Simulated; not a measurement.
## Cs$_{2}$TiCl$_{6}$ in the program, settings compared

Launch command:

```bash
dft run input.yaml --threads 1 --pin off --max-ram 2560MiB --backend cpu --events-out ev --progress --plain --runs-dir out
```

Input:

```yaml
crystal:
  lattice:
    - [0.0, 5.175589, 5.175589]
    - [5.175589, 0.0, 5.175589]
    - [5.175589, 5.175589, 0.0]
  atoms:
    - { symbol: Cs, position: [0.25, 0.25, 0.25] }
    - { symbol: Cs, position: [0.75, 0.75, 0.75] }
    - { symbol: Ti, position: [0.0, 0.0, 0.0] }
    - { symbol: Cl, position: [0.2306, 0.7694, 0.2306] }
    - { symbol: Cl, position: [0.2306, 0.7694, 0.7694] }
    - { symbol: Cl, position: [0.7694, 0.2306, 0.7694] }
    - { symbol: Cl, position: [0.7694, 0.2306, 0.2306] }
    - { symbol: Cl, position: [0.2306, 0.2306, 0.7694] }
    - { symbol: Cl, position: [0.7694, 0.7694, 0.2306] }
  symmetry: { tolerance: 0.0003 }
kpoints:
  mp_grid: { grid: [3, 3, 3], shift: [0, 0, 0] }
magnetization:
  spin_polarized: false
scf:
  occupations: { method: fermi_dirac }
hamiltonian:
  pseudopotentials: { kind: paw }
  xc: pbe
basis:
  ecutwfc: 420
output:
  forces: true
  stress: true
  eigenvalues: true
  write_density: true
  write_potential: true
  elf: true
  volumetric_format: npy
```

Origin of the cell: a known structure type with other elements, at an estimated volume, so it need not be a known compound.

The smearing width isn't typed, so it takes its default of 0.1 eV.

Output of this run (shortened):

```
Pseudopotentials: kind: paw
Pseudopotential: Cs, paw, valence charge 9, recommended cutoff 420 eV (normal), Cs.paw
Pseudopotential: Ti, paw, valence charge 12, recommended cutoff 420 eV (normal), Ti.paw
Pseudopotential: Cl, paw, valence charge 7, recommended cutoff 420 eV (normal), Cl.paw
Functional definition: PBE
  exchange = pbe_x(kappa = kappa, mu = beta*pi^2/3)
  correlation = pbe_c(beta = beta)
Crystal: 9 atoms, lattice volume = 277.274 Å³
Basis set: ecut = 420 eV, 5521 PW (Γ), exchange–correlation on 100×100×100 points (8 copies of the dense FFT grid, shifted against one another)
Bands: 45, of which v1, the nominal top of the filled ones, is band 36 counted from 1 (35 counted from 0)
Symmetry: 48 space group operations
Space group: Fm-3m (ITA 225), of the structure as read, at distance tolerance 2.0e-3 Å
[… 7 lines left out …]
Initial density: superposition of atomic densities (neutral atoms: chi_scale 0, normalization atom), corrected by the library's trained network
Functional: x = pbe(κ = 0.804, μ = 0.219515), c = pbe(β = 0.066725)
SCF iter   1: F=—  HF=-20334.913022 eV  Δρ=4.15e-4  dr2=3.68e-4
SCF iter   2: F=—  HF=-20334.913092 eV  Δρ=2.54e-4  dr2=1.30e-4
SCF iter   3: F=—  HF=-20334.913184 eV  Δρ=1.55e-4  dr2=6.12e-5
SCF iter   4: F=—  HF=-20334.913118 eV  Δρ=5.36e-5  dr2=1.64e-5
SCF iter   5: F=—  HF=-20334.913121 eV  Δρ=2.90e-5  dr2=5.45e-6
SCF iter   6: F=-20334.913122 eV  HF=-20334.913122 eV  Δρ=3.74e-6  dr2=7.25e-8
SCF 1 converged in 6 iterations: F = -20334.913122 eV  dr2 = 7.25e-8
SCF converged after 6 iterations
Free energy (F): -20334.913122 eV
Harris-Foulkes:  -20334.913122 eV  (|F-HF|=6.31e-8)
Internal energy: -20334.913037 eV  (E = F + TS)
E sigma→0 (E₀):  -20334.913079 eV
Entropy (-TS):   -0.000085 eV (-0.009 meV/atom)
Fermi energy:    3.143914 eV
--- Per-component energies (eV) ---
  E_band       = -508.951384
  E_kinetic    = 1520.550800
  E_local      = -3884.681753  (includes V_loc(G=0)·N_el)
  E_nonlocal   = 234.903907
  E_hartree    = 1458.760564
  E_xc         = -1090.242418
  E_vxc        = -1108.604086  (∫ρ·V_xc dr)
  E_paw        = -15133.597106  (= ΣΔE_a)
  E_vpaw       = -188.644238  (= ΣTr[D̂ρ^β])
  E_aug_tail   = 0.000667  (compensation charges beyond the density's cutoff)
  E_ewald      = -3440.607697
  E_smearing   = -0.000085  (= −TS)
  Σ components = -20334.913122   (vs F -20334.913122, Δ=0.00e0)
--- Forces (eV/Å), atoms counted from 1 ---
  atom   1  Cs    -0.000000     0.000000    -0.000000
  atom   2  Cs    -0.000000     0.000000    -0.000000
  atom   3  Ti    -0.000000     0.000000    -0.000000
  atom   4  Cl    -0.000000    -0.296551     0.000000
  atom   5  Cl     0.296551     0.000000    -0.000000
  atom   6  Cl    -0.000000     0.296551    -0.000000
  atom   7  Cl    -0.296551    -0.000000     0.000000
  atom   8  Cl    -0.000000    -0.000000    -0.296551
  atom   9  Cl    -0.000000     0.000000     0.296551
  max |Σ_I F_I| component: 1.11e-16 eV/Å
--- Stress (GPa, compression-positive) ---
        0.018292      -0.000000      -0.000000
       -0.000000       0.018292       0.000000
        0.000000       0.000000       0.018292
  P = ⅓ Tr σ = 0.0183 GPa (0.183 kbar)
```

The same input was run again with these changes:

1. `scf.eigensolver.kind` default → davidson
2. `basis.ecutrho_ratio` default → 12
3. `basis.ecutwfc` 420 → "300 eV"
4. `scf.n_extra_bands` default → 32; `kpoints.mp_grid.grid` [3, 3, 3] → [2, 2, 2]

```csv
run,end,SCF iterations,P (GPa),max force component (eV/Å),moment (μB),ΔE(σ→0) (meV/atom)
base,converged,6,0.02,0.297,–,0
1,converged,8,0.02,0.297,–,0.00
2,converged,6,0.02,0.297,–,0.00
3,converged,7,0.04,0.290,–,23.03
4,converged,6,0.11,0.308,–,4.14
```

Energies are compared only where functional, datasets, charge and starting cell are the same.

Not properties of the system: run 3 (too coarse or loose: `basis.ecutwfc` = "300 eV"), run 4 (too coarse or loose: `kpoints.mp_grid.grid` = [2, 2, 2]).

Run 3: the cutoff lies below the datasets' advice.

The base run ran for 5.2 s on 1 thread of Intel(R) Xeon(R) Platinum 8375C CPU @ 2.90GHz (Ice Lake), with other jobs on the host, peak memory 0.53 GiB, from the program's own first density.
